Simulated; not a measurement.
input.yaml

```yaml
crystal:
  lattice:
    - [0.0, 2.7055428128, 2.7055428128]
    - [2.7055428128, 0.0, 2.7055428128]
    - [2.7055428128, 2.7055428128, 0.0]
  atoms:
    - { symbol: P, position: [0.125, 0.125, 0.125] }
    - { symbol: P, position: [0.875, 0.875, 0.875] }
hamiltonian:
  xc: lda
  pseudopotentials:
    kind: paw
    paw:
      P: "pseudopotentials/P.paw"
basis:
  ecutwfc: 420
  fft_grid_basis: typed
kpoints:
  mp_grid: { grid: [12, 12, 12], shift: [0, 0, 0] }
magnetization:
  spin_polarized: false
scf:
  occupations: { method: fermi_dirac, width: 0.1 }
  lower_state_search: "off"
output:
  stress: true
```

Terminal output

```
Warning: the record states the generating functional pbe (its physics header spells it `PBE`), which answers neither for hamiltonian.xc's functional nor for the lda family's — results may be inconsistent (PPs are generated against a specific XC)
Engine: dft, x86_64-unknown-linux-gnu
Pseudopotentials: kind: paw
Pseudopotential: P, paw, valence charge 5, recommended cutoff 420 eV (normal) 
Functional definition: SPW92
  exchange = slater_x
  correlation = pw_c
Crystal: 2 atoms, lattice volume = 39.609 Å³
Basis set: ecut = 420 eV, 749 PW (Γ)
Bands: 9, of which v1, the nominal top of the filled ones, is band 5 counted from 1 (4 counted from 0)
Symmetry: 48 space group operations
Space group: Fd-3m (ITA 227), of the structure as read, at distance tolerance 3.4e-5 Å
k-points: 72 of 1728
Non-local potential: P, projectors of the file, l = 0: 2, l = 1: 2, l = 2: 2
PAW form: soft (Blöchl's): semilocal exchange-correlation on the pseudo side does not see the compensation charge
PAW frozen core: P, regenerated for the run's functional, and the local potential with it (the file was generated under x = pbe(κ = 0.804, μ = 0.2195149727645171), c = pbe(β = 0.06672455060314922))
PAW one-centre angular grid: P, 110 points (default); XC on 64 Gauss nodes
Initial density: superposition of atomic densities (neutral atoms: chi_scale 0, normalization atom), corrected by the library's trained network
Initial wavefunctions: pseudopotential atomic-orbital guess
Functional: x = slater, c = lda
SCF iter   1: F=—  HF=-1450.881965 eV  |F-HF|=—  |Δ(HF+E_count)|=         —  Δρ=5.42e-3  dr2=6.72e-3  ethr=1.77e-3  ⟨swp⟩=6.7  Hψ=5437  notcnv=0
SCF iter   2: F=—  HF=-1450.880198 eV  |F-HF|=—  |Δ(HF+E_count)|=   1.77e-3  Δρ=3.02e-3  dr2=2.16e-3  ethr=6.72e-5  ⟨swp⟩=2.0  Hψ=1463  notcnv=0
SCF iter   3: F=—  HF=-1450.879544 eV  |F-HF|=—  |Δ(HF+E_count)|=   6.54e-4  Δρ=1.83e-4  dr2=1.02e-5  ethr=2.16e-5  ⟨swp⟩=2.2  Hψ=1021  notcnv=0
SCF iter   4: F=—  HF=-1450.879539 eV  |F-HF|=—  |Δ(HF+E_count)|=   4.56e-6  Δρ=3.21e-5  dr2=5.52e-7  ethr=1.02e-7  ⟨swp⟩=3.1  Hψ=1177  notcnv=0
iter 5 did not close the SCF: its close was put off for the readings that it lacked (scf_convergence_deferred on its scf_iter line)
SCF iter   5: F=-1450.879539 eV  HF=-1450.879539 eV  |F-HF|=5.55e-10  |Δ(HF+E_count)|=   2.17e-7  Δρ=8.60e-6  dr2=8.57e-9  ethr=5.52e-9  ⟨swp⟩=2.8  Hψ=1097  notcnv=0
SCF iter   6: F=-1450.879539 eV  HF=-1450.879539 eV  |F-HF|=5.16e-11  |Δ(HF+E_count)|=  7.17e-10  Δρ=5.73e-7  dr2=9.76e-11  ethr=8.57e-11  ⟨swp⟩=2.7  Hψ=2414  notcnv=0
SCF 1 converged in 6 iterations: F = -1450.879539 eV  dr2 = 9.76e-11
SCF converged after 6 iterations
Free energy (F): -1450.879539 eV
Harris-Foulkes:  -1450.879539 eV  (|F-HF|=5.16e-11)
Internal energy: -1450.853329 eV  (E = F + TS)
E sigma→0 (E₀):  -1450.866434 eV
Entropy (-TS):   -0.026210 eV (-13.105 meV/atom)
Fermi energy:    7.201286 eV
--- Per-component energies (eV) ---
  E_band       = 4.166266
  E_kinetic    = 138.954850
  E_local      = -133.728752  (includes V_loc(G=0)·N_el)
  E_nonlocal   = 70.612690
  E_hartree    = 32.506818
  E_xc         = -121.089077
  E_vxc        = -120.146171  (∫ρ·V_xc dr)
  E_paw        = -1079.969247  (= ΣΔE_a)
  E_vpaw       = -16.540075  (= ΣTr[D̂ρ^β])
  E_aug_tail   = 0.000008  (compensation charges beyond the density's cutoff)
  E_ewald      = -358.375322
  E_core_change = 0.234703  (= ΣΔE_core)
  E_smearing   = -0.026210  (= −TS)
  E_closure    = 0.000000  (closes the sum)
  Σ components = -1450.879539   (vs F -1450.879539, Δ=0.00e0)
--- Stress (GPa, compression-positive) ---
       -1.626174      -0.000000       0.000000
       -0.000000      -1.626174       0.000000
        0.000000      -0.000000      -1.626174
  P = ⅓ Tr σ = -1.6262 GPa (-16.262 kbar)
```

Command:

```sh
dft run input.yaml --threads 2 --pin off --max-ram 5120MiB --backend cpu --events-out ev --progress --plain --runs-dir out
```

On 2 threads of Intel(R) Xeon(R) Platinum 8559C (Emerald Rapids) (shared host) this took about 0.56 s of wall time and 0.95 s of CPU time.
